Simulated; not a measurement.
Energy ranking of ZnCd2Se3 structures

The calculation used an electronic-structure code, DFT PBE, scalar-relativistic, plane waves, PAW. All cells share a 420 eV cutoff and Γ-centred k meshes spaced at most about 0.3 Å⁻¹ (about 0.25 or finer for metals, 2π included). No spin polarisation.

Energies over the elements count from the elements' standard structures at the same level, with no fitted energy shifts.

All energies are static (0 K, no zero-point motion). The comparison covers the computed candidates alone. No dispersion correction is applied, so the spacing and binding between layers, chains or molecules are poorly described (P-4m2), and this can change margins and order among such cells. Kohn–Sham gaps at this level usually fall short of measured ones. The zero gap of P-3m1, P-4m2, P6/mmm at 27.7 Å³/atom, P6/mmm at 27.5 Å³/atom may come from the functional, which often closes small gaps. The reference form of Se is held partly by dispersion forces, which this level lacks.

Invented guesses were relaxed alike, and ends that match in structure were merged. ΔE counts from the first row. Coordination counts Se atoms around Cd and Zn (those within 1.25 times the shortest such distance or 1.15 times the sum of covalent radii, 1.27 where that leaves under three; a plus sign parts nearer from farther groups; the shortest distance is added where it exceeds 1.18 times the sum of covalent radii). The ends were matched against large subsets of the Crystallography Open Database and the Materials Project, so a missing match doesn't prove that a structure is unreported.

```tsv
#	reached from	type and space group	atoms	Å³/atom	coordination	ΔE (meV/atom)	gap on mesh (eV)	in databases	checks
1	Zn and Cd ordered on zinc blende sites	I-4m2 (No. 119)	6	27.6	Zn 4, Cd 4	0	0.61	no match	-
2	Zn and Cd ordered on zinc blende sites	P3m1 (No. 156)	6	27.6	Zn 4, Cd 4	9	0.55	no match	no imaginary mode on a 2×2×1 q mesh
3	Zn and Cd ordered on wurtzite sites	P3m1 (No. 156)	12	27.7	Zn 4, Cd 4	12	0.58	no match	-
4	Zn and Cd ordered on wurtzite sites	P3m1 (No. 156)	12	27.6	Zn 4, Cd 4	12	0.57	no match	-
5	Zn and Cd ordered on wurtzite sites	P6_3mc (No. 186)	12	27.6	Zn 4, Cd 4	12	0.58	no match	-
6	K3BrCl2 type (P-3m1)	P-3m1 (No. 164)	6	22.1	Zn 6, Cd 6	201	0.00	no match	-
7	Ti2CuSb3 type (P-4m2)	P-4m2 (No. 115)	6	28.4	Zn 4, Cd 5	359	0.00	no match	-
8	random cell	P6/mmm (No. 191)	6	27.7	Zn 6 from 3.5 Å, Cd 6	758	0.00	no match	-
9	DyB2Rh3 type (P6/mmm)	P6/mmm (No. 191)	6	27.5	Zn 12 from 4.0 Å, Cd 6	802	0.00	no match	-
10	random cell	Pmmm (No. 47)	6	31.3	Zn 2, Cd 4+2 from 3.5 Å	1144	0.00	no match	-
```

The lowest: Space group I-4m2 (No. 119), tetragonal, a = 4.254 Å, c = 18.269 Å. Zn has 4 Se at 2.52 Å; around Cd lie 4 Se at 2.67 Å; Se on a site of symmetry 2mm is surrounded by 2 Zn at 2.52 Å and 2 Cd at 2.67 Å; Se on a site of symmetry -4m2 has 4 Cd at 2.67 Å. Its energy over the elements is −0.647 eV/atom. It lies below the elements, which doesn't yet make it stable against other compounds or structures. An observed structure of this formula, if there is one, may be missing.

Space group I-4m2 (No. 119). a = 4.254 Å, b = 4.254 Å, c = 18.269 Å, α = 90.00°, β = 90.00°, γ = 90.00°
```
atom  site  symmetry       x       y       z
  Zn    2b      -4m2  0.5000  0.5000  0.0000
  Cd    4e      2mm.  0.5000  0.5000  0.3381
  Se    4f      2mm.  0.5000  0.0000  0.4265
  Se    2c      -4m2  0.0000  0.5000  0.2500
```

The second: Space group P3m1 (No. 156), trigonal, a = 4.265 Å, c = 10.521 Å. Around Zn lie 4 Se at 2.48–2.57 Å; around Cd on its first site lie 4 Se at 2.65–2.68 Å; around Cd on its second site lie 4 Se at 2.65–2.67 Å; around Se on its first site lie 3 Zn at 2.57 Å and 1 Cd at 2.68 Å; 2 more sites not described. Counting Se atoms around Cd and Zn, the first and the second both have Zn 4, Cd 4. Shaken at random and relaxed again, row 2 came back. Shaken at random and relaxed again, row 3 came back. Shaken at random and relaxed again, row 4 came back. Shaken at random and relaxed again, row 5 came back. Cells without such a test can be saddle points. Some candidate types were left out of the draw beforehand, so a known form may be missing.
